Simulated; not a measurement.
**Ca₂In₄As₄Pb, a cell with a point defect**

```yaml
crystal:
  lattice:
    - [4.37472, -0.00133, -0.00052]
    - [-2.18851, 3.78943, 0.00011]
    - [-0.00221, -0.00073, 18.69011]
  atoms:
    - { symbol: In, position: [0.32822, 0.67274, 0.17293] }
    - { symbol: In, position: [0.66475, 0.33770, 0.67209] }
    - { symbol: In, position: [0.33035, 0.65317, 0.33046] }
    - { symbol: In, position: [0.68242, 0.32098, 0.82933] }
    - { symbol: As, position: [0.33155, 0.67292, 0.60554] }
    - { symbol: As, position: [0.64164, 0.32421, 0.10426] }
    - { symbol: As, position: [0.33227, 0.66155, 0.89221] }
    - { symbol: As, position: [0.67306, 0.34040, 0.39380] }
    - { symbol: Ca, position: [0.00844, 0.00239, 0.00187] }
    - { symbol: Ca, position: [0.99455, 0.99590, 0.49806] }
    - { symbol: Pb, position: [0.32445, 0.58225, 0.76545] }
```

Method: r2SCAN, no spin polarisation; PAW, plane waves to 500 eV, 5×5×1 (shifted by 0, 0, 0.5 steps) mesh, fermi-dirac occupations (width 0.1 eV), atoms fixed.

**Question.** Is it stable against the elements?

**Answer.** -0.23 eV an atom against the elements' usual phases (free molecules for gases, crystals otherwise, with no correction for O₂ or N₂), so it is bound against them; other compounds may still compete. Relaxing would lower it.

**Question.** What does the stress say?

**Answer.** The pressure is 3.5 GPa (compression positive), so with the atoms held at these fractions the cell would first expand; the forces are large, so a full relaxation may end otherwise. The principal stresses -0.9, 3.2, 8.3 GPa differ, so its shape would change too.

**Question.** Metal or insulator?

**Answer.** It is a metal, with about 2.6 states/eV a cell as the mean within 0.25 eV of the Fermi level, mostly As p (26 %), In s (24 %) and In p (16 %).

**Question.** Where is the largest force?

**Answer.** The largest is on As7: 6.20 eV/Å, components (-0.46, 1.16, 6.07). It makes 176° with the line to a nearest neighbour, Pb11 at 2.39 Å, pointing away from it.

Origin: a cell with a point defect, so it need not be a known compound. Caveats: the k mesh is coarse if the cell is a metal; atoms or cell far from equilibrium.

Timing: the run behind this (11 atoms in its input) took 2.2 min of wall time on 2 threads (processor not recorded). The program was a development build.
